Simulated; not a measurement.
# Ni, diamond: geometry optimisation

All numbers below come from an electronic-structure code, DFT, LDA (PW92), plane waves (420 eV) with PAW, scalar-relativistic. The PAW files were generated under PBE, with cores re-solved for the functional.

k-point mesh 11×11×11, Fermi-Dirac smearing 0.05 eV, starting moments 0.80 ×2 μB. Cell and atoms relax.

Starting structure:

```yaml
crystal:
  lattice:
    - [0.00000, 2.45346, 2.45346]
    - [2.45346, 0.00000, 2.45346]
    - [2.45346, 2.45346, 0.00000]
  atoms:
    - { symbol: Ni, position: [0.12500, 0.12500, 0.12500] }
    - { symbol: Ni, position: [0.87500, 0.87500, 0.87500] }
```

What cell does the relaxation end in?

Fd-3m (spin ignored) with a = 4.940 Å; 15.07 Å³ per atom against 14.77 at the start (2.0 %).

How much energy does the relaxation gain?

2.4 meV per atom.

Which magnetic state does it end in?

ferromagnetic, net 0.79 μB per atom; moments 0.81 ×2 μB.

Cost: the run behind this (2 atoms in its input) needed 6.3 s of wall time on 2 threads of Intel Xeon 6975P-C (Granite Rapids). The host was shared, so the time is rough. The program was a development build.
